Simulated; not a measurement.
Method: DFT PBE, scalar-relativistic, plane waves, PAW. Settings: cutoff 420 eV, Γ-centred meshes spaced at most about 0.3 Å⁻¹, and about 0.25 Å⁻¹ or finer for metals (2π included), Gaussian smearing. No spin polarisation.

Each guess is relaxed in cell and atoms at zero pressure, on a coarse mesh first where it starts far from rest and then on a converged one. The steps can't lower the symmetry of the start, but it can rise. Energies are static (0 K, no zero-point motion).

Two unrelaxed guesses for YCdC4N4:

Guess 1.

Space group P-43m (No. 215). a = 6.205 Å, b = 6.205 Å, c = 6.205 Å, α = 90.00°, β = 90.00°, γ = 90.00°
| atom | site | symmetry | x | y | z |
| --- | --- | --- | --- | --- | --- |
| Y | 1a | -43m | 0.0000 | 0.0000 | 0.0000 |
| Cd | 1b | -43m | 0.5000 | 0.5000 | 0.5000 |
| C | 4e | .3m | 0.1960 | 0.1960 | 0.1960 |
| N | 4e | .3m | 0.3048 | 0.3048 | 0.3048 |

Guess 2.

Space group P-43m (No. 215). a = 6.213 Å, b = 6.213 Å, c = 6.213 Å, α = 90.00°, β = 90.00°, γ = 90.00°
```json
{"atom": "Y", "site": "1b", "symmetry": "-43m", "x": "0.5000", "y": "0.5000", "z": "0.5000"}
{"atom": "Cd", "site": "1a", "symmetry": "-43m", "x": "0.0000", "y": "0.0000", "z": "0.0000"}
{"atom": "C", "site": "4e", "symmetry": ".3m", "x": "0.1859", "y": "0.1859", "z": "0.1859"}
{"atom": "N", "site": "4e", "symmetry": ".3m", "x": "0.2947", "y": "0.2947", "z": "0.2947"}
```

**Question.** Where do they end, and which end is lower?

**Answer.** Guess 2 ends lower, by 119 meV/atom. Guess 1: P-43m at 23.9 Å³/atom → P-43m at 29.6 Å³/atom; Guess 2: P-43m at 24.0 Å³/atom → P-43m at 28.1 Å³/atom. The shortest distance is 1.17 Å (C–N) in the end of guess 1 and 1.18 Å (C–N) in the end of guess 2. End of guess 1. Conventional cell: a = 6.664 Å. Around Y lie 4 C at 2.41 Å; Cd is surrounded by 4 N at 2.18 Å; around C lie 1 N at 1.17 Å and 1 Y at 2.41 Å; around N lie 1 C at 1.17 Å and 1 Cd at 2.18 Å. End of guess 2. Conventional cell: a = 6.552 Å. Around Y lie 4 N at 2.27 Å; around Cd lie 4 C at 2.23 Å; around C lie 1 N at 1.18 Å and 1 Cd at 2.23 Å; N has 1 C at 1.18 Å and 1 Y at 2.27 Å.

Ends held by symmetry can be saddle points. Even the lowest of the cells shown lies +0.16 eV/atom against the elements. Some candidate types were left out of the draw beforehand, so a known form may be missing.
